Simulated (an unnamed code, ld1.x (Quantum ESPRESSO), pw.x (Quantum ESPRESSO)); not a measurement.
## Mo (Z = 42): does the PAW potential hold in the solid?

* Element: molybdenum
* Generator: ld1.x (Quantum ESPRESSO) 7.5
* Type: PAW
* Functional: PBE
* Relativity: scalar-relativistic
* Frozen core: [Kr]
* Valence charge: 6
* Reference configuration: 4d6 5s0 5p0
* Partial waves: 5s (bound, empty): rcut 2.40, rcutus 3.05 bohr; 5s channel at 0.2 Ry: rcut 2.40, rcutus 3.05 bohr; 5p (bound, empty): rcut 2.80, rcutus 3.45 bohr; 5p channel at 0.3 Ry: rcut 2.80, rcutus 3.45 bohr; 4d (bound): rcut 1.55, rcutus 2.00 bohr; 4d channel at 0.8 Ry: rcut 1.55, rcutus 2.00 bohr
* Local potential: all-electron potential smoothed inside 2.80 bohr (lloc = -2)
* Core correction: Bessel-smoothed model core inside 1.30 bohr
* Augmentation charge: BESSEL, radius 1.45 bohr

Crystal test: fcc Mo in pw.x 7.5, no spin, 14³ k-points, Fermi–Dirac smearing 0.01 Ry, cutoffs 50/400 Ry. The reference is all-electron LAPW (unnamed code) with the same functional, mesh and smearing; V0 and B0 come from Birch–Murnaghan fits to the pressures at five volumes. Errors are pseudo minus all-electron; Δ is the rms difference of the E(V) curves that follow from these fits, minima aligned, over ±6 % about the mean V0. Mesh and smearing are coarse, so the numbers serve the comparison and aren't converged zero-temperature values; the lattice is a test structure that the element need not adopt.

All-electron: a0 = 4.005 Å (V0 = 16.06 Å³/atom), B0 = 235.3 GPa.

Task: How far does the potential miss the all-electron equation of state?

Result: mean pressure error (GPa): +3.15; a0 (Å): 4.020; a0 error (%): +0.38; B0 error (%): +7.9; Δ (meV/atom): 10.3. The largest radius (3.45 bohr) exceeds half the bond length (2.67 bohr), so the spheres overlap, which is one possible source of error among others.

```json
{"V (Å³/atom)": "15.226", "P all-electron (GPa)": "13.93", "P pseudo (GPa)": "18.86"}
{"V (Å³/atom)": "15.626", "P all-electron (GPa)": "6.76", "P pseudo (GPa)": "10.64"}
{"V (Å³/atom)": "16.027", "P all-electron (GPa)": "0.44", "P pseudo (GPa)": "3.44"}
{"V (Å³/atom)": "16.428", "P all-electron (GPa)": "-5.13", "P pseudo (GPa)": "-2.86"}
{"V (Å³/atom)": "16.828", "P all-electron (GPa)": "-10.04", "P pseudo (GPa)": "-8.37"}
```

Task: At the middle volume, how do free energy and pressure move when the wave cutoff is lowered (ecutrho held at 400 Ry)?

Result:

```tsv
cutoff (Ry)	shift of F (meV/atom)	shift of P (GPa)
22	+280.0	-19.53
30	+14.8	-0.01
40	+4.6	-0.32
```

Input at the middle volume:

```
&control
  calculation='scf', prefix='x', pseudo_dir='./', outdir='./tmp', tstress=.true., disk_io='low'
/
&system
  ibrav=0, nat=1, ntyp=1, ecutwfc=50, ecutrho=400, nbnd=10,
  occupations='smearing', smearing='fd', degauss=0.01
/
&electrons
  conv_thr=1e-09, mixing_beta=0.4, electron_maxstep=70
/
ATOMIC_SPECIES
Mo 1.0 Mo.UPF
CELL_PARAMETERS angstrom
  0.00000000 2.00112437 2.00112437
  2.00112437 0.00000000 2.00112437
  2.00112437 2.00112437 0.00000000
ATOMIC_POSITIONS crystal
Mo 0.0000 0.0000 0.0000
K_POINTS automatic
14 14 14 0 0 0
```

```bash
pw.x < Mo.scf.in > Mo.scf.out
```

Lines of the output:

```
Message from routine setup:
     using ibrav=0 with symmetry is DISCOURAGED, use correct ibrav instead
     lattice parameter (alat)  =       5.3480  a.u.
     unit-cell volume          =     108.1556 (a.u.)^3
     number of electrons       =         6.00
     number of Kohn-Sham states=           10
     kinetic-energy cutoff     =      50.0000  Ry
     charge density cutoff     =     400.0000  Ry
     scf convergence threshold =      1.0E-09
     Exchange-correlation= SLA  PW   PBX  PBC
     number of k points=   104  Fermi-Dirac smearing, width (Ry)=  0.0100
     iteration #  1     ecut=    50.00 Ry     beta= 0.40
     total energy              =    -256.99037699 Ry
     estimated scf accuracy    <       0.46875288 Ry
     iteration #  2     ecut=    50.00 Ry     beta= 0.40
     total energy              =    -256.98049786 Ry
     estimated scf accuracy    <       0.07835566 Ry
     iteration #  3     ecut=    50.00 Ry     beta= 0.40
     total energy              =    -256.98457237 Ry
     estimated scf accuracy    <       0.00024780 Ry
     iteration #  4     ecut=    50.00 Ry     beta= 0.40
     total energy              =    -256.98476652 Ry
     estimated scf accuracy    <       0.00026409 Ry
     iteration #  5     ecut=    50.00 Ry     beta= 0.40
     total energy              =    -256.98479397 Ry
     estimated scf accuracy    <       0.00000337 Ry
     iteration #  6     ecut=    50.00 Ry     beta= 0.40
     total energy              =    -256.98479461 Ry
     estimated scf accuracy    <       0.00000049 Ry
     iteration #  7     ecut=    50.00 Ry     beta= 0.40
     total energy              =    -256.98479463 Ry
     estimated scf accuracy    <       0.00000002 Ry
     iteration #  8     ecut=    50.00 Ry     beta= 0.40
     total energy              =    -256.98479463 Ry
     estimated scf accuracy    <          2.9E-09 Ry
     iteration #  9     ecut=    50.00 Ry     beta= 0.40
     the Fermi energy is    13.7815 ev
!    total energy              =    -256.98479463 Ry
     estimated scf accuracy    <          2.0E-11 Ry
     smearing contrib. (-TS)   =      -0.00574010 Ry
     The total energy is F=E-TS. E is the sum of the following terms:
     one-electron contribution =      11.40758075 Ry
     hartree contribution      =       0.29958172 Ry
     xc contribution           =     -24.05605728 Ry
     ewald contribution        =     -21.82357184 Ry
     one-center paw contrib.   =    -222.80658788 Ry
     convergence has been achieved in   9 iterations
          total   stress  (Ry/bohr**3)                   (kbar)     P=       34.39
```

The run at the middle volume (104 k-points, 9 iterations) took about 12 s on one core of a shared host (Neoverse-V1, 32 threads, 247 GiB, load 20).
